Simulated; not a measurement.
Elements on the sites of an ideal bcc lattice, at a guessed lattice constant:

```
CELL_PARAMETERS angstrom
-3.34120 -3.34120 3.34120
-3.34120 3.34120 -3.34120
1.67060 -5.01181 -5.01181
ATOMIC_POSITIONS crystal
Cu 0.16667 0.66667 0.66667
Cu 0.16667 0.16667 0.66667
Hf 0.66667 0.66667 0.66667
Hf 0.66667 0.16667 0.66667
Hf 0.83333 0.83333 0.33333
Hf 0.33333 0.83333 0.33333
Ta 0.83333 0.33333 0.33333
Ta 0.33333 0.33333 0.33333
Ta 0.50000 0.50000 0.00000
Ta 0.00000 0.50000 0.00000
Ta 0.50000 0.00000 0.00000
Ta 0.00000 0.00000 0.00000
```

Cell and atoms were relaxed without symmetry on coarser meshes and computed once more. These are results of an electronic-structure code, DFT PBE, scalar-relativistic, plane waves, PAW, not measurements.

Plane waves to 420 eV, a k mesh through Γ of 6×6×5 on the computed 12-atom cell and Gaussian smearing (0.10 eV); no spin polarisation.

The relaxation ran on 3×3×2 (shifted) and then 4×4×3 k points with a smearing of 0.1 eV, from sites shaken by 0.02 Å.

Problem. What does the relaxation give?

Solution. A volume of 18.72 Å³/atom and no gap on the mesh. It lies 0.14 eV/atom above the elements' standard states (static lattices, no corrections for gases). The atoms leave their sites by 0.28 Å (root mean square) and 0.58 Å at most, and the cell stretches by up to 2.9 % at fixed volume.

```
Cu Hf Ta
1.0
    -3.21896   -3.31118    3.43358
    -3.32353    3.38048   -3.46866
     1.66159   -4.99270   -5.12517
Cu Hf Ta
2 4 6
Direct
  0.13333 0.67639 0.67795
  0.23470 0.13106 0.66375
  0.61326 0.64744 0.67145
  0.77804 0.20106 0.67615
  0.82935 0.83570 0.33597
  0.34199 0.84319 0.35135
  0.82326 0.33031 0.31838
  0.32564 0.32514 0.31307
  0.46786 0.48931 0.99745
  0.98212 0.52032 0.02555
  0.49477 0.99860 0.98635
  0.99010 0.00811 0.99463
```

Spin-orbit coupling is left out, which matters for the bands of heavy elements.

Cost: 2 runs of about 24 core-minutes in all (earlier runs that led there not counted), on Arm Neoverse V1 (shared hosts).